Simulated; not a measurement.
A single-point calculation of GaBSb2, ordered on the zincblende lattice (R3m) with 8 atoms a cell with the program, at the level r2SCAN. The cell was relaxed beforehand with r2SCAN.

```yaml
crystal:
  lattice:
    - [2.0115657705, 1.1613780391, 13.2848263747]
    - [-2.0115657705, 1.1613780391, 13.2848263747]
    - [0.0, -2.3227560782, 13.2848263747]
  atoms:
    - { symbol: B, position: [0.9959241251, -0.0040758749, -0.0040758749] }
    - { symbol: B, position: [0.2549088261, 0.2549088261, 0.2549088261] }
    - { symbol: Ga, position: [0.5048675381, 0.5048675381, 0.5048675381] }
    - { symbol: Ga, position: [0.746222183, 0.746222183, 0.746222183] }
    - { symbol: Sb, position: [0.3120868764, 0.3120868764, 0.3120868764] }
    - { symbol: Sb, position: [0.5709340773, 0.5709340773, 0.5709340773] }
    - { symbol: Sb, position: [0.8117754566, 0.8117754566, 0.8117754566] }
    - { symbol: Sb, position: [0.0532809174, 0.0532809174, 0.0532809174] }
kpoints:
  mp_grid: { grid: [8, 8, 8] }
  band_path:
    path:
      - [0.0, 0.0, 0.0]
      - [-0.5, -0.5, -0.5]
      - [-0.5, -0.1717616667, -0.8282383333]
      - [-0.1717616667, 0.1717616667, -0.5]
      - [0.0, 0.0, -0.5]
      - [0.0, 0.3358808334, -0.3358808334]
      - [-0.3358808334, 0.0, -0.6641191666]
      - [-0.5, 0.0, -0.5]
      - [-0.15, -0.15, -0.15]
    npoints: 1
hamiltonian:
  xc: r2scan
scf:
  occupations: { method: fermi_dirac, width: 0.02 }
  n_extra_bands: 6
output:
  forces: true
  stress: true
  eigenvalues: true
```

Some lines of the output have been replaced by numbered gaps.
```
scf.n_extra_bands = 6 over 46 filled bands (N_el = 92.0): the run solves 52 bands
Functional definition: r2SCAN
Crystal: 8 atoms, lattice volume = 186.215 Å³
Basis set: ecut = 500 eV, 4759 PW (Γ), FFT grids on a1−a3, a2−a3, a3
Symmetry: 6 space group operations
Space group: R3m (ITA 160)
k-points: 65 of 512 (time reversal used)
Free energy (F): -33888.500006 eV
Internal energy: -33888.499602 eV  (E = F + TS)
E sigma→0 (E₀):  -33888.499804 eV
Entropy (-TS):   -0.000404 eV (-0.051 meV/atom)
[1]
--- Forces (eV/Å), atoms counted from 1 ---
  atom   1  B       0.00000      0.00000      0.04131
  atom   2  B       0.00000      0.00000      0.04351
  atom   3  Ga      0.00000      0.00000    -0.02851
  atom   4  Ga      0.00000      0.00000    -0.02383
  atom   5  Sb      0.00000      0.00000    -0.03919
  atom   6  Sb      0.00000      0.00000    -0.04890
  atom   7  Sb      0.00000      0.00000      0.02423
  atom   8  Sb      0.00000      0.00000      0.03132
--- Stress (GPa, compression-positive) ---
[2]
--- Band table (eV; the first three rows and the last of 65) ---
[3]
```

The rows of the band table are 0: (0, 0, 0) = Γ, 1: (0, 0, 1/8), 2: (0, 0, 1/4), 64: (-1/2, -1/2, -1/2) = T.

Question: Fill in the blanks. They hold the stress, the Fermi energy and the band table.

Answer:
```
[1]
Fermi energy:    9.202810 eV
[2]
       -0.144689       0.000000       0.000000
        0.000000      -0.144689       0.000000
        0.000000       0.000000       0.152587
  P = ⅓ Tr σ = -0.0456 GPa (-0.456 kbar)
[3]
  k-point 0: bands = […, 7.5707, 8.4990, 8.5294, 8.5294, 9.0426, 9.2743, 9.2743, 9.2993, 10.7569, 11.3716, …]
  k-point 1: bands = […, 7.2651, 7.2768, 7.6140, 8.2657, 8.3710, 8.8487, 9.9332, 10.1670, 11.0606, 11.5561, …]
  k-point 2: bands = […, 5.8173, 6.3762, 6.6766, 7.6514, 7.6651, 8.1635, 9.9233, 10.3119, 10.8381, 11.2159, …]
  k-point 64: bands = […, 7.5434, 7.5434, 8.6582, 8.6582, 9.0147, 9.1216, 9.1216, 9.5016, 11.3432, 11.5395, …]
```
Only the leading digits can be foreseen; the rest is this run's record.

With r2SCAN the bands overlap by 0.15 eV (counted from 1, band 46 peaks at Γ and band 47 bottoms out at T): no gap. Edges are sought over the mesh and the listed points. The mean stress is close to zero (-0.05 GPa). The largest force is 0.05 eV/Å.

Command: `dft run input.yaml --threads 4 --pin off --max-ram 6451MiB --backend cpu --events-out ev --progress --plain --runs-dir out`. Wall time 44 s on 4 threads of Arm Neoverse V1 (shared host); peak host memory 1.2 GiB.

Values at 0 K without nuclear motion; spin polarisation is off, and the phase may be a hypothetical one.

No spin-orbit coupling is included; it can move band edges with weight on the heavy atoms by tenths of an eV.

Overlapping bands make a metal at that level, for which these meshes are coarse; small forces, stresses and energy differences are uncertain. A small overlap in a semilocal functional can be an artefact that a hybrid or GW lifts.
